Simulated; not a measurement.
## Cs, omega (AlB2-type): geometry optimisation

Theory: DFT, PBE, plane waves (420 eV) with PAW, scalar-relativistic.

k-point mesh 5×5×6, Fermi-Dirac smearing 0.1 eV, no spin polarisation. Cell and atoms relax.

Starting structure:

```yaml
crystal:
  lattice:
    - [8.5460026433, 0.0, 0.0]
    - [-4.2730013217, 7.4010553899, 0.0]
    - [0.0, 0.0, 5.2386996204]
  atoms:
    - { symbol: Cs, position: [0.0, 0.0, 0.0] }
    - { symbol: Cs, position: [0.3333333333, 0.6666666667, 0.5] }
    - { symbol: Cs, position: [0.6666666667, 0.3333333333, 0.5] }
hamiltonian:
  xc: pbe
  pseudopotentials:
    kind: paw
    paw:
      Cs: "pseudopotentials/Cs.paw"
basis:
  ecutwfc: 420
  fft_grid_basis: typed
kpoints:
  mp_grid: { grid: [5, 5, 6], shift: [0, 0, 0] }
magnetization:
  spin_polarized: false
scf:
  occupations: { method: fermi_dirac, width: 0.1 }
relax:
  max_steps: 60
  f_tol: 0.01
  cell: {}
```

Task: The pressure at the start is 0.1 GPa. By how much does the volume change?

Result: From 110.45 to 117.52 Å³ per atom, 6.4 %. The final cell has a = 8.783 Å, c = 5.277 Å (c/a = 0.601).

Task: How much energy does the relaxation gain?

Result: 3.6 meV per atom.

Path of the relaxation (the plane waves are chosen anew near the end, which can shift the energy a little):

```
step  E − E(final) (meV/atom)  V (Å³/atom)  P (GPa)  max force (eV/Å)
   0                     3.63      110.448     0.14             0.000
   1                     3.05      111.054     0.13             0.000
   2                     0.01      117.518     0.01             0.000
   3                     0.00      117.518     0.01             0.000
```

Timing: the PBE relaxation behind this (3 atoms in its input) needed 47 s (wall time) on one thread (processor not recorded). The program was a development build.
